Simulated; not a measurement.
input.yaml

```yaml
crystal:
  lattice:
    - [2.8388890645, 0.0, 0.0]
    - [-1.4194445322, 2.4585500484, 0.0]
    - [0.0, 0.0, 9.0869929972]
  atoms:
    - { symbol: Ti, position: [0.0, 0.0, 0.0] }
    - { symbol: Ti, position: [0.0, 0.0, 0.5] }
    - { symbol: Ti, position: [0.3333333333, 0.6666666667, 0.25] }
    - { symbol: Ti, position: [0.6666666667, 0.3333333333, 0.75] }
hamiltonian:
  xc: rpbe
  pseudopotentials:
    kind: paw
    paw:
      Ti: "pseudopotentials/Ti.paw"
basis:
  ecutwfc: 420
  fft_grid_basis: typed
kpoints:
  mp_grid: { grid: [16, 16, 5], shift: [0, 0, 0] }
magnetization:
  spin_polarized: false
scf:
  occupations: { method: fermi_dirac, width: 0.1 }
output:
  stress: true
```

and its output:

```
Engine: dft, aarch64-unknown-linux-gnu
Pseudopotentials: kind: paw
Pseudopotential: Ti, paw, valence charge 12, recommended cutoff 420 eV (normal) 
Functional definition: RPBE
  parameter kappa = 0.804
  parameter beta = 0.06672455060314922
  exchange = rpbe_x(kappa = kappa, mu = beta*pi^2/3)
  correlation = pbe_c(beta = beta)
Crystal: 4 atoms, lattice volume = 63.423 Å³
Basis set: ecut = 420 eV, 1255 PW (Γ)
Bands: 29, of which v1, the nominal top of the filled ones, is band 24 counted from 1 (23 counted from 0)
Symmetry: 24 space group operations
Space group: P63/mmc (ITA 194), of the structure as read, at distance tolerance 4.0e-5 Å
k-points: 90 of 1280
Non-local potential: Ti, projectors of the file, l = 0: 3, l = 1: 2, l = 2: 3, l = 3: 1
PAW form: soft (Blöchl's): semilocal exchange-correlation on the pseudo side does not see the compensation charge
PAW frozen core: Ti, regenerated for the run's functional, and the local potential with it (the file was generated under x = pbe(κ = 0.804, μ = 0.2195149727645171), c = pbe(β = 0.06672455060314922))
PAW one-centre angular grid: Ti, 590 points (default); XC on 64 Gauss nodes
Initial density: superposition of atomic densities (neutral atoms: chi_scale 0, normalization atom), corrected by the library's trained network
Initial wavefunctions: pseudopotential atomic-orbital guess
Functional: x = rpbe, c = pbe(β = 0.06672455060314922)
SCF iter   1: F=—  HF=-10015.691037 eV  |F-HF|=—  |Δ(HF+E_count)|=         —  Δρ=5.74e-3  dr2=2.79e-2  ethr=1.77e-3  ⟨swp⟩=4.3  Hψ=9964  notcnv=0
SCF iter   2: F=—  HF=-10015.689423 eV  |F-HF|=—  |Δ(HF+E_count)|=   1.61e-3  Δρ=3.02e-3  dr2=5.62e-3  ethr=5.80e-5  ⟨swp⟩=1.0  Hψ=3331  notcnv=0
SCF iter   3: F=—  HF=-10015.689816 eV  |F-HF|=—  |Δ(HF+E_count)|=   3.93e-4  Δρ=7.18e-4  dr2=2.48e-4  ethr=1.17e-5  ⟨swp⟩=2.6  Hψ=3659  notcnv=0
SCF iter   4: F=—  HF=-10015.689836 eV  |F-HF|=—  |Δ(HF+E_count)|=   2.04e-5  Δρ=9.35e-5  dr2=4.72e-6  ethr=5.16e-7  ⟨swp⟩=2.0  Hψ=3235  notcnv=0
SCF iter   5: F=—  HF=-10015.689836 eV  |F-HF|=—  |Δ(HF+E_count)|=   5.79e-7  Δρ=3.37e-5  dr2=5.40e-7  ethr=9.84e-9  ⟨swp⟩=2.4  Hψ=4766  notcnv=0
SCF iter   6: F=-10015.689836 eV  HF=-10015.689836 eV  |F-HF|=2.42e-9  |Δ(HF+E_count)|=   4.57e-8  Δρ=7.06e-6  dr2=2.27e-8  ethr=2.08e-10  ⟨swp⟩=4.0  Hψ=8262  notcnv=0
SCF 1 converged in 6 iterations: F = -10015.689836 eV  dr2 = 2.27e-8
SCF converged after 6 iterations
Free energy (F): -10015.689836 eV
Harris-Foulkes:  -10015.689836 eV  (|F-HF|=2.42e-9)
Internal energy: -10015.495904 eV  (E = F + TS)
E sigma→0 (E₀):  -10015.592870 eV
Entropy (-TS):   -0.193932 eV (-48.483 meV/atom)
Fermi energy:    14.905584 eV
--- Per-component energies (eV) ---
  E_band       = -550.742706
  E_kinetic    = 1100.510867
  E_local      = -3045.558887  (includes V_loc(G=0)·N_el)
  E_nonlocal   = 29.003030
  E_hartree    = 1270.956401
  E_xc         = -393.936227
  E_vxc        = -492.216918  (∫ρ·V_xc dr)
  E_paw        = -4208.804301  (= ΣΔE_a)
  E_vpaw       = -684.397584  (= ΣTr[D̂ρ^β])
  E_aug_tail   = 0.000577  (compensation charges beyond the density's cutoff)
  E_ewald      = -4767.458285
  E_core_change = -0.209079  (= ΣΔE_core)
  E_smearing   = -0.193932  (= −TS)
  E_closure    = 0.000000  (closes the sum)
  Σ components = -10015.689836   (vs F -10015.689836, Δ=0.00e0)
--- Stress (GPa, compression-positive) ---
       16.438802      -0.000000       0.000000
       -0.000000      16.438802      -0.000000
        0.000000      -0.000000      16.543283
  P = ⅓ Tr σ = 16.4736 GPa (164.736 kbar)
```

The RPBE equation of state behind this (4 atoms in its input) took 4.5 s of wall time on 2 threads (processor not recorded). The program was a development build.
